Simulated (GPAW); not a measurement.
Wanted: an ASE script for a GPAW 26.7.0 run.

| Property | Result |
| --- | --- |
| Task | single point |
| Functional | PBE |
| Potentials or basis | GPAW PAW data sets (gpaw-data 1.2.1) |
| Cutoff | 600 eV |
| Basis | pw |
| k mesh | 6 × 6 × 3 |
| Occupations | gaussian, width 0.05 eV |
| Spin | collinear spin, zero start |
| Starting moments | [0.0, 0.0, 0.0] μB |
| Hubbard terms | Mo d U = 3 eV |
| Maxiter | 150 |

The structure of MoSe2 lies in MoSe2.xyz:

```xyz
3
Lattice="3.7492719917 0.0000000000 0.0000000000 -1.8746359958 3.2469647905 0.0000000000 0.0000000000 0.0000000000 6.0483538800" Properties=species:S:1:pos:R:3 pbc="T T T"
Mo     0.0000000000      0.0000000000      0.0000000000
Se    -0.0000000002      2.1646431938      1.5241851778
Se     1.8746359961      1.0823215967      4.5241687022
```

Measurements of this composition are mostly on another form, of space group No. 194.

These files were run (other wordings do the same):

run.py

```python
from ase.dft.bandgap import bandgap
from ase.io import read, write
from ase.units import Bohr, GPa
from gpaw import GPAW, PW
from gpaw.elf import elf_from_dft_calculation

atoms = read('MoSe2.xyz')
atoms.set_initial_magnetic_moments([0.0, 0.0, 0.0])

calc = GPAW(mode=PW(600),
            xc='PBE',
            kpts={'size': (6, 6, 3), 'gamma': True},
            occupations={'name': 'methfessel-paxton', 'order': 0, 'width': 0.05},
            setups={'Mo': ':d,3.0'},
            spinpol=True,
            nbands=25,
            convergence={'density': 1e-05, 'energy': 1e-05},
            maxiter=150,
            txt='gpaw.txt')
atoms.calc = calc
energy = atoms.get_potential_energy()
forces = atoms.get_forces()
stress = atoms.get_stress()
calc.write('gs.gpw')
write('result.traj', atoms)
print(f'Energy: {energy:.6f} eV')
print('Forces (eV/A):')
print(forces.round(4))
print('Stress (GPa):', (stress / GPa).round(3))
print('Moments:', calc.get_magnetic_moments().round(3))
print('Fermi level:', round(calc.get_fermi_level(), 4), 'eV')
print(f'Gap: {bandgap(calc)[0]:.4f} eV, direct: {bandgap(calc, direct=True)[0]:.4f} eV')

# fields on the real-space grid
write('density.cube', atoms, data=calc.get_pseudo_density() * Bohr**3)
write('potential.cube', atoms, data=calc.get_electrostatic_potential())
write('spin.cube', atoms, data=(calc.get_pseudo_density(spin=0) - calc.get_pseudo_density(spin=1)) * Bohr**3)
write('elf.cube', atoms, data=elf_from_dft_calculation(calc).data)
```

Potentials or basis: GPAW PAW data sets (gpaw-data 1.2.1), pw.

The run is started by

```bash
$ OMP_NUM_THREADS=1 python run.py
```

Results of the run:

| Property | Result |
| --- | --- |
| Pressure | -8.8 GPa |
| Largest force | 0.412 eV/Å |
| Band gap on the k mesh | none (metal or under the smearing width) |
| Net moment | 0.00 μB per cell |

Caveat: this functional lacks dispersion, which binds the layers, so the pressure and a relaxed spacing across them are unreliable.

It took 86 s on 1 thread of Arm Neoverse V1, with other jobs on the host, peak memory 0.22 GiB.
